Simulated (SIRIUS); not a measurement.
Input of a SIRIUS 7.12.0 run:

Contents of sirius.json:

```json
{
  "control": {
    "processing_unit": "cpu",
    "std_evp_solver_name": "lapack",
    "gen_evp_solver_name": "lapack",
    "verbosity": 2,
    "print_forces": true,
    "ortho_rf": true,
    "use_second_variation": true,
    "rmt_max": 3.0,
    "num_bands_to_print": 22,
    "save_wf": true
  },
  "parameters": {
    "electronic_structure_method": "full_potential_lapwlo",
    "xc_functionals": ["XC_GGA_X_PBE", "XC_GGA_C_PBE"],
    "core_relativity": "dirac",
    "valence_relativity": "iora",
    "num_fv_states": 22,
    "smearing": "fermi_dirac",
    "smearing_width": 0.0018374661,
    "pw_cutoff": 24,
    "gk_cutoff": 4.65,
    "lmax_apw": 12,
    "lmax_rho": 8,
    "lmax_pot": 8,
    "num_mag_dims": 0,
    "auto_rmt": 0,
    "ngridk": [10, 10, 10],
    "shiftk": [0, 0, 0],
    "num_dft_iter": 80,
    "energy_tol": 1e-07,
    "density_tol": 1e-05,
    "use_symmetry": true
  },
  "settings": {"tol_ne": 1e-10},
  "iterative_solver": {"type": "exact"},
  "mixer": {"type": "anderson", "beta": 0.5, "max_history": 8},
  "unit_cell": {
    "lattice_vectors": [[4.8236215721, 0.0, 0.0], [0.0, 4.8236215721, 0.0], [0.0, 0.0, 4.8236215721]],
    "atom_types": ["Cu", "O"],
    "atom_files": {"Cu": "Cu.json", "O": "O.json"},
    "atoms": {"Cu": [[0.0, 0.0, 0.0]], "O": [[0.5, 0.5, 0.5]]}
  }
}
```

The input Cu.json:

```json
{
  "name": "copper",
  "symbol": "Cu",
  "number": 29,
  "mass": 63.546,
  "rmin": 1e-06,
  "rmt": 2.32,
  "nrmt": 800,
  "rinf": 15.61,
  "core": "1s2s2p",
  "valence": [
    {"basis": [{"enu": 0.07, "dme": 0, "n": 0, "auto": 0}, {"enu": 0.07, "dme": 1, "n": 0, "auto": 0}]},
    {"l": 0, "n": 1, "basis": [{"enu": 0.17, "dme": 0, "n": 0, "auto": 0}]},
    {"l": 1, "n": 2, "basis": [{"enu": 0.17, "dme": 0, "n": 0, "auto": 0}]},
    {"l": 2, "n": 3, "basis": [{"enu": 0.17, "dme": 0, "n": 0, "auto": 0}]},
    {"l": 3, "n": 4, "basis": [{"enu": 0.17, "dme": 0, "n": 0, "auto": 0}]}
  ],
  "lo": [
    {"l": 0, "basis": [{"enu": 0.17, "dme": 0, "n": 0, "auto": 0}, {"enu": 0.17, "dme": 1, "n": 0, "auto": 0}]},
    {
      "l": 0,
      "basis": [{"enu": -3.8359, "dme": 0, "n": 3, "auto": 1}, {"enu": -3.8359, "dme": 1, "n": 3, "auto": 1}]
    },
    {
      "l": 0,
      "basis": [{"enu": -3.8359, "dme": 1, "n": 3, "auto": 1}, {"enu": 0.17, "dme": 0, "n": 0, "auto": 0}]
    },
    {"l": 0, "basis": [{"enu": 0.17, "dme": 0, "n": 0, "auto": 0}, {"enu": 3.1427, "dme": 0, "n": 0, "auto": 0}]},
    {"l": 1, "basis": [{"enu": 0.17, "dme": 0, "n": 0, "auto": 0}, {"enu": 0.17, "dme": 1, "n": 0, "auto": 0}]},
    {
      "l": 1,
      "basis": [{"enu": -2.2953, "dme": 0, "n": 3, "auto": 1}, {"enu": -2.2953, "dme": 1, "n": 3, "auto": 1}]
    },
    {
      "l": 1,
      "basis": [{"enu": -2.2953, "dme": 1, "n": 3, "auto": 1}, {"enu": 0.17, "dme": 0, "n": 0, "auto": 0}]
    },
    {"l": 1, "basis": [{"enu": 0.17, "dme": 0, "n": 0, "auto": 0}, {"enu": 3.5885, "dme": 0, "n": 0, "auto": 0}]},
    {"l": 2, "basis": [{"enu": 0.17, "dme": 0, "n": 0, "auto": 0}, {"enu": 0.17, "dme": 1, "n": 0, "auto": 0}]},
    {"l": 2, "basis": [{"enu": 0.17, "dme": 1, "n": 0, "auto": 0}, {"enu": 0.17, "dme": 2, "n": 0, "auto": 0}]},
    {"l": 2, "basis": [{"enu": 0.17, "dme": 0, "n": 0, "auto": 0}, {"enu": 3.0683, "dme": 0, "n": 0, "auto": 0}]},
    {"l": 3, "basis": [{"enu": 0.17, "dme": 0, "n": 0, "auto": 0}, {"enu": 0.17, "dme": 1, "n": 0, "auto": 0}]},
    {"l": 3, "basis": [{"enu": 0.17, "dme": 0, "n": 0, "auto": 0}, {"enu": 3.4028, "dme": 0, "n": 0, "auto": 0}]}
  ],
  "free_atom": [... radial grid and density of the free atom, the start of the SCF ...]
}
```

File O.json:

```json
{
  "name": "oxygen",
  "symbol": "O",
  "number": 8,
  "mass": 15.9994,
  "rmin": 1e-06,
  "rmt": 1.55,
  "nrmt": 800,
  "rinf": 11.55,
  "core": "1s",
  "valence": [
    {"basis": [{"enu": 0.07, "dme": 0, "n": 0, "auto": 0}, {"enu": 0.07, "dme": 1, "n": 0, "auto": 0}]},
    {"l": 0, "n": 1, "basis": [{"enu": -0.0471, "dme": 0, "n": 0, "auto": 0}]},
    {"l": 1, "n": 2, "basis": [{"enu": 0.17, "dme": 0, "n": 0, "auto": 0}]},
    {"l": 2, "n": 3, "basis": [{"enu": 0.17, "dme": 0, "n": 0, "auto": 0}]},
    {"l": 3, "n": 4, "basis": [{"enu": 0.17, "dme": 0, "n": 0, "auto": 0}]}
  ],
  "lo": [
    {
      "l": 0,
      "basis": [{"enu": -0.0471, "dme": 0, "n": 0, "auto": 0}, {"enu": -0.0471, "dme": 1, "n": 0, "auto": 0}]
    },
    {
      "l": 0,
      "basis": [{"enu": -0.0471, "dme": 1, "n": 0, "auto": 0}, {"enu": -0.0471, "dme": 2, "n": 0, "auto": 0}]
    },
    {
      "l": 0,
      "basis": [{"enu": -0.0471, "dme": 0, "n": 0, "auto": 0}, {"enu": 4.9476, "dme": 0, "n": 0, "auto": 0}]
    },
    {"l": 1, "basis": [{"enu": 0.17, "dme": 0, "n": 0, "auto": 0}, {"enu": 0.17, "dme": 1, "n": 0, "auto": 0}]},
    {"l": 1, "basis": [{"enu": 0.17, "dme": 1, "n": 0, "auto": 0}, {"enu": 0.17, "dme": 2, "n": 0, "auto": 0}]},
    {"l": 1, "basis": [{"enu": 0.17, "dme": 0, "n": 0, "auto": 0}, {"enu": 5.914, "dme": 0, "n": 0, "auto": 0}]},
    {"l": 2, "basis": [{"enu": 0.17, "dme": 0, "n": 0, "auto": 0}, {"enu": 0.17, "dme": 1, "n": 0, "auto": 0}]},
    {"l": 2, "basis": [{"enu": 0.17, "dme": 1, "n": 0, "auto": 0}, {"enu": 0.17, "dme": 2, "n": 0, "auto": 0}]},
    {"l": 2, "basis": [{"enu": 0.17, "dme": 0, "n": 0, "auto": 0}, {"enu": 6.6632, "dme": 0, "n": 0, "auto": 0}]},
    {"l": 3, "basis": [{"enu": 0.17, "dme": 0, "n": 0, "auto": 0}, {"enu": 0.17, "dme": 1, "n": 0, "auto": 0}]}
  ],
  "free_atom": [... radial grid and density of the free atom, the start of the SCF ...]
}
```

The input sirius_start.json:

```json
{
  "control": {
    "processing_unit": "cpu",
    "std_evp_solver_name": "lapack",
    "gen_evp_solver_name": "lapack",
    "verbosity": 1,
    "print_forces": false,
    "ortho_rf": true,
    "use_second_variation": true,
    "rmt_max": 3.0,
    "num_bands_to_print": 22,
    "save_wf": false
  },
  "parameters": {
    "electronic_structure_method": "full_potential_lapwlo",
    "xc_functionals": ["XC_LDA_X", "XC_LDA_C_PW"],
    "core_relativity": "dirac",
    "valence_relativity": "iora",
    "num_fv_states": 22,
    "smearing": "fermi_dirac",
    "smearing_width": 0.0055123983,
    "pw_cutoff": 24,
    "gk_cutoff": 3.72,
    "lmax_apw": 12,
    "lmax_rho": 8,
    "lmax_pot": 8,
    "num_mag_dims": 0,
    "auto_rmt": 0,
    "ngridk": [4, 4, 4],
    "shiftk": [0, 0, 0],
    "num_dft_iter": 30,
    "energy_tol": 0.01,
    "density_tol": 0.05,
    "use_symmetry": true
  },
  "settings": {"tol_ne": 1e-10},
  "iterative_solver": {"type": "exact"},
  "mixer": {"type": "anderson", "beta": 0.5, "max_history": 8},
  "unit_cell": {
    "lattice_vectors": [[4.8236215721, 0.0, 0.0], [0.0, 4.8236215721, 0.0], [0.0, 0.0, 4.8236215721]],
    "atom_types": ["Cu", "O"],
    "atom_files": {"Cu": "Cu.json", "O": "O.json"},
    "atoms": {"Cu": [[0.0, 0.0, 0.0]], "O": [[0.5, 0.5, 0.5]]}
  }
}
```

Potentials or basis: all-electron FP-LAPW, apw+lo standard.

Launch:

```console
$ OMP_NUM_THREADS=1 sirius.scf --input=sirius_start.json --output=start.json
$ OMP_NUM_THREADS=1 sirius.scf --input=sirius.json --output=output.json --task=1
```

(1) What does it give for the band gap on the k mesh?

Results:

(1) none (metal or under the smearing width).

Caveat: an odd number of electrons without spin polarisation forces a metal; a magnetic or distorted state may lie lower; the run has no spin polarisation; semilocal functionals often make such compounds metallic where correlation or magnetic order opens a gap, which also shifts bond lengths.

Time and hardware: a run of the PBE single point behind this (2 atoms in its input) took 61 s on one thread of Arm Neoverse V2. The host was shared with other jobs, which can slow a run.
